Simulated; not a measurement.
Here is an unrelaxed guess for BeTeS.

```
Be Te S
1.0
     3.90258    0.00000    0.00000
     0.00000    3.92943    0.00000
     0.00000    0.00000    3.95952
Be Te S
1 1 1
Direct
  0.50000 0.50000 0.50000
  0.00000 0.00000 0.00000
  0.50000 0.50000 0.00000
```

Computed with an electronic-structure code, DFT PBE, scalar-relativistic, plane waves, PAW. Plane waves to 420 eV, a k mesh through Γ of 4×4×4 on the computed 3-atom cell and Gaussian smearing (0.10 eV); no spin polarisation.

Energies over the elements count from the elements' standard structures at the same level, with no fitted energy shifts.

**Question.** Estimate its pressure, forces and energy as it stands.

**Answer.** The pressure is 7.5 GPa (the mean over three directions, positive in compression), the largest force is 0.00 eV/Å (symmetry fixes the atoms), and the energy is +0.66 eV/atom against the elements. The shortest distance is 1.98 Å.

**Question.** How much does it gain on relaxing, and where does it end?

**Answer.** Relaxing gains about 0.24 eV/atom (the start's value is from the coarse mesh, so the gain is rough) in 20 ionic steps and ends at +0.42 eV/atom on the finer mesh. The symmetry goes from Pmmm (No. 47) to P4/mmm (No. 123). The volume per atom grows by 39.1 %, from 20.2 to 28.2 Å³. The shortest distance goes from 1.98 Å (Be–S) to 1.85 Å (Be–S). Conventional cell: a = 4.776 Å, c = 3.702 Å. Be has 2 S at 1.85 Å, 2 Be at 3.70 Å and 8 Te at 3.85 Å; Te is surrounded by 4 S at 3.38 Å, 2 Te at 3.70 Å and 8 Be at 3.85 Å; S has 2 Be at 1.85 Å and 4 Te at 3.38 Å.

The last run used a 10×10×12 mesh (in the run's order of axes) for its 3-atom cell and Gaussian smearing of 0.10 eV. No dispersion correction is applied, so the spacing and binding between layers, chains or molecules are poorly described. Spin–orbit coupling, which can matter for Te, is left out. The reference forms of S and Te are held partly by dispersion forces, which this level lacks. The relaxation can't lower the symmetry of the start. Symmetry constrained the relaxation, so the result can be a saddle point. Another cell of BeTeS relaxed alike, in P4/nmm, lies 0.87 eV/atom lower, so this cell isn't the stable form at this level.

Wall time of the runs, where recorded: PBE single point (3 atoms), 2 s; PBE cell relaxation (4 runs, 3 to 6 atoms), 11 s to 2.9 min each. They ran on one thread of Arm Neoverse V1. Launch command: `dft run input.yaml --threads 1 --pin off --max-ram 2560MiB --backend cpu --events-out ev --progress --plain --runs-dir out`. The times give a sense of scale, and aren't a controlled comparison. The hosts were shared, and the program was a development build.
